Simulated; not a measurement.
# HgI2: the band gap up the ladder of functionals

One table from this session's results is given with a row withheld; the runs are named, their logs left out.

The runs shown are made with an electronic-structure code. PAW datasets, plane waves. No spin polarisation. The prototype was imposed, so other structures may be more stable.

## The cell

The cell was relaxed beforehand with r2SCAN.

The sheet's in-plane cell has a = 4.197 Å, b = 4.197 Å (γ = 120.0°), and its outermost atoms lie 3.82 Å apart along the normal. Hg has 6 I at 3.08 Å; I has 3 Hg at 3.08 Å.

Coordinates:

```
Hg I
1.0
     4.19729    0.00000    0.00000
    -2.09864    3.63496    0.00000
     0.00000    0.00000   30.83363
Hg I
1 2
Direct
  0.33333 0.66667 0.29189
  0.66667 0.33333 0.35376
  0.66667 0.33333 0.23002
```
The sheet repeats along a and b alone.

The first run:

Contents of input.yaml:

```yaml
crystal:
  lattice:
    - [4.1972895678, 0.0, 0.0]
    - [-2.0986447839, 3.6349593928, 0.0]
    - [0.0, 0.0, 30.8336321632]
  atoms:
    - { symbol: Hg, position: [0.3333333333, 0.6666666667, 0.291889063] }
    - { symbol: I, position: [0.6666666667, 0.3333333333, 0.3537559765] }
    - { symbol: I, position: [0.6666666667, 0.3333333333, 0.2300221494] }
  periodic: [true, true, false]
kpoints:
  mp_grid: { grid: [12, 12, 1] }
  band_path:
    path:
      - [0, 0, 0]
      - [0.5, 0, 0]
      - [0.3333333333333, 0.3333333333333, 0]
      - [0, 0, 0]
    npoints: 10
hamiltonian:
  xc: pbe
scf:
  occupations: { method: fermi_dirac, width: 0.02 }
  n_extra_bands: 4
output:
  forces: true
  stress: true
  eigenvalues: true
```

Run with:

```bash
dft run input.yaml --threads 2 --pin off --max-ram 29491MiB --backend cpu --events-out ev --progress --plain --runs-dir out
```

Among the steps run: PBE band path; r2SCAN at the same geometry; HSE06 at the same geometry; PBE+SOC at the same geometry; Single point with PBE0; LDA at the same geometry; HSE06+SOC; Hartree-Fock at the same geometry; Single point with r2SCAN0.

One table of the session follows, with a row left open; its other results are not shown here.

| level | gap (eV) |
| --- | --- |
| PBE | 1.00 |
| r2SCAN | ? |
| HSE06 | 1.76 |
| PBE+SOC | 0.68 |
| PBE0 | 2.45 |
| LDA | 0.89 |
| HSE06+SOC | 1.38 |
| Hartree-Fock | 7.47 |
| r2SCAN0 | 2.60 |

**Question.** Estimate the row for r2SCAN.

As computed: gap (eV): 1.24. In the column «gap (eV)» it lies between PBE (1.00) and HSE06+SOC (1.38).

Meshes: PBE 12×12×1, r2SCAN 12×12×1, HSE06 6×6×1, PBE+SOC 12×12×1, PBE0 6×6×1, LDA 12×12×1, HSE06+SOC 6×6×1, Hartree-Fock 6×6×1, r2SCAN0 6×6×1

In words: The gap runs from 0.68 eV (PBE+SOC) to 7.47 eV (Hartree-Fock). Against HSE06, PBE is short by 0.76 eV, at 57 % of it, and r2SCAN 71 %. PBE0 lies 0.69 eV above HSE06, which differs from it by screening the long-range exchange.

Caveats from the session: Warnings in the runs' records: stress exchange threshold loose, stress scf threshold loose, xc potential rough in thin density.

Timing: 9 timed runs behind this (inputs of 3 atoms) needed 12 s to 1.7 min of wall time each (median 57 s), on 2 threads of AMD EPYC 7R13 (Zen 3), plus one NVIDIA H100 GPU for 6 of the runs. Among them: LDA single point, 12 s on 2 threads; PBE band structure, 18 s on 2 threads; r2SCAN single point, 26 s on 2 threads; HSE06 single point, 57 s on one NVIDIA H100 GPU, with 2 threads; PBE0 single point, 58 s on one NVIDIA H100 GPU, with 2 threads; r2SCAN0 single point, 1.7 min on one NVIDIA H100 GPU, with 2 threads. This isn't a like-for-like benchmark. The hosts were shared, so the times are rough. The program was a development build.
